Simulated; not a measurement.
# ZrH: the cost of one run

Program: an electronic-structure code. Level of theory: DFT PBE, scalar-relativistic, plane waves, PAW. These are calculated values, not measurements.

## 1. Starting point

It takes space group Pm-3m (No. 221, cubic). Conventional cell: a = 2.919 Å, b = 2.919 Å, c = 2.919 Å, α = 90.00°, β = 90.00°, γ = 90.00°. Around Zr (site symmetry m-3m) lie 8 H at 2.53 Å. H (site symmetry m-3m) is surrounded by 8 Zr at 2.53 Å.

Structure file:

```cif
data_structure
_symmetry_space_group_name_H-M 'Pm-3m'
_symmetry_Int_Tables_number 221
_cell_length_a 2.9194
_cell_length_b 2.9194
_cell_length_c 2.9194
_cell_angle_alpha 90.000
_cell_angle_beta 90.000
_cell_angle_gamma 90.000
_cell_volume 24.88
loop_
_atom_site_label
_atom_site_type_symbol
_atom_site_symmetry_multiplicity
_atom_site_Wyckoff_symbol
_atom_site_fract_x
_atom_site_fract_y
_atom_site_fract_z
_atom_site_occupancy
Zr1 Zr 1 a 0.00000 0.00000 0.00000 1
H1 H 1 b 0.50000 0.50000 0.50000 1
```

The cell was relaxed beforehand at this level, from a database cell with other species swapped in; it is a trial structure. At a tolerance of 0.05 Å it has space group Pm-3m (No. 221); it has 12.44 Å³/atom, an uncorrected energy of +0.24 eV/atom over the elements.

## 2. Static run: bands, density of states and charges

Input file input.yaml:

```yaml
crystal:
  lattice:
    - [2.9194091848, 0.0, 0.0]
    - [0.0, 2.9194091848, 0.0]
    - [0.0, 0.0, 2.9194091848]
  atoms:
    - { symbol: Zr, position: [0.0, 0.0, 0.0] }
    - { symbol: H, position: [0.5, 0.5, 0.5] }
basis:
  ecutwfc: 420
kpoints:
  mp_grid: { grid: [18, 18, 18] }
  band_path:
    path:
      - [[0.0, 0.0, 0.0], [0.0, 0.5, 0.0], [0.5, 0.5, 0.0], [0.0, 0.0, 0.0], [0.5, 0.5, 0.5], [0.0, 0.5, 0.0]]
      - [[0.5, 0.5, 0.5], [0.5, 0.5, 0.0]]
    npoints: 14
hamiltonian:
  xc: pbe
scf:
  occupations: { method: gaussian, width: 0.1 }
  n_extra_bands: 6
output:
  forces: true
  stress: true
  eigenvalues: true
  populations: true
  dos: { projected: true, de: 0.02, nscf_kmesh: { grid: [22, 22, 22] } }
  bader: true
  write_density: true
  write_potential: true
  elf: true
  volumetric_format: npy
```

Launch:

```
dft run input.yaml --threads 1 --pin off --max-ram 2560MiB --backend cpu --events-out ev --progress --plain --runs-dir out
```

What time and memory should one allow on 1 thread of Arm Neoverse V2, shared host?

About 11 s, with a peak of 0.34 GiB.
